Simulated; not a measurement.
# Levels of theory for Zr₃SnO₈ (tetragonal HfO2 sites, Pmm2)

All numbers come from an electronic-structure code. The calculation is non-magnetic, and the structure need not be a phase that has been made.

A 12-atom cell of Zr₃SnO₈ built on tetragonal HfO2 (relaxed group Pmm2), relaxed with r2SCAN. Zr has 8 O at 2.06–2.41 Å; Zr has 8 O at 2.04–2.49 Å; O has 1 Sn at 2.02 Å and 3 Zr at 2.10–2.43 Å; O has 4 Zr at 2.08–2.41 Å; O has 4 Zr at 2.06–2.41 Å; O has 3 Zr at 2.05–2.40 Å and 1 Sn at 2.50 Å; Sn has 8 O at 2.02–2.50 Å; O has 2 Zr at 2.04 Å and 2 Sn at 2.44 Å (further sites aren't listed).

Space group Pmm2 (No. 25). a = 3.576 Å, b = 7.219 Å, c = 5.293 Å, α = 90.00°, β = 90.00°, γ = 90.00°
```json
{"atom": "Zr", "site": "1c", "symmetry": "mm2", "x": "0.5000", "y": "0.0000", "z": "0.5058"}
{"atom": "Zr", "site": "2g", "symmetry": "m..", "x": "0.0000", "y": "0.7519", "z": "0.0009"}
{"atom": "O", "site": "2h", "symmetry": "m..", "x": "0.5000", "y": "0.7469", "z": "0.3121"}
{"atom": "O", "site": "1a", "symmetry": "mm2", "x": "0.0000", "y": "0.0000", "z": "0.1996"}
{"atom": "O", "site": "1a", "symmetry": "mm2", "x": "0.0000", "y": "0.0000", "z": "0.6975"}
{"atom": "O", "site": "2h", "symmetry": "m..", "x": "0.5000", "y": "0.7545", "z": "0.8109"}
{"atom": "Sn", "site": "1d", "symmetry": "mm2", "x": "0.5000", "y": "0.5000", "z": "0.4919"}
{"atom": "O", "site": "1b", "symmetry": "mm2", "x": "0.0000", "y": "0.5000", "z": "0.1771"}
{"atom": "O", "site": "1b", "symmetry": "mm2", "x": "0.0000", "y": "0.5000", "z": "0.6801"}
```

Relaxed lattice by functional, symmetry kept:

| functional | k mesh | a (Å) | b (Å) | c (Å) | volume (Å³/atom) |
| --- | --- | --- | --- | --- | --- |
| PBE | 6×4×6 | 3.595 | 7.286 | 5.361 | 11.70 |
| r2SCAN | 6×4×4 | 3.576 | 7.219 | 5.293 | 11.39 |
| PBEsol | 6×4×4 | 3.562 | 7.209 | 5.253 | 11.24 |

Band edges at fixed r2SCAN geometry:
```json
{"level": "PBE", "k mesh": "8×4×6", "gap (eV)": "2.90", "kind": "indirect", "edges": "S–Y (0.20) → Γ", "least direct gap (eV)": "2.96"}
{"level": "PBE+SOC", "k mesh": "8×4×6", "gap (eV)": "2.90", "kind": "indirect", "edges": "S–Y (0.23) → Γ", "least direct gap (eV)": "2.97"}
{"level": "r2SCAN", "k mesh": "8×4×6", "gap (eV)": "3.46", "kind": "indirect", "edges": "S–Y (0.23) → Γ", "least direct gap (eV)": "3.53"}
{"level": "HSE06", "k mesh": "4×2×4", "gap (eV)": "4.44", "kind": "indirect", "edges": "S–Y (0.23) → Γ", "least direct gap (eV)": "4.51"}
{"level": "PBE0", "k mesh": "4×2×4", "gap (eV)": "5.18", "kind": "indirect", "edges": "S–Y (0.23) → Γ", "least direct gap (eV)": "5.25"}
```
PBE: smearing of 0.02 eV; the others have fixed occupations.
Wave cutoffs: 420 eV, 500 eV (r2SCAN).
Points off the special ones are mesh points or PBE's searched band edges, reused at the other levels.

HSE06 gives an indirect gap of 4.44 eV, from S–Y (0.23 of the way from S) to Γ; the least direct gap is 4.51 eV at Γ. Spin-orbit coupling changes the PBE gap by -0.001 eV, to 2.90 eV.

r2SCAN covers 36 % of the step from PBE to HSE06. For gaps to 0.1 eV, spin-orbit coupling (up to 0.01 eV here) can be left out. Among these functionals the gap stays indirect.

Only the levels marked +SOC include spin-orbit coupling.

The meshes of the hybrids are coarse, so their gaps aren't converged to the digits shown.

Run times: 8 timed runs behind this (inputs of 12 atoms) took 8.4 to 82 s of wall time each (median 64 s), on one NVIDIA H100 GPU, with 2 threads of AMD EPYC 7R13 (Zen 3). Of these: PBE band structure, 8.4 s; r2SCAN single point, 12 s; PBE0 single point, 59 s; HSE06 single point, 72 s; PBEsol relaxation, 74 s; r2SCAN relaxation, 82 s. This isn't a like-for-like benchmark. The hosts were shared, and the program was a development build.
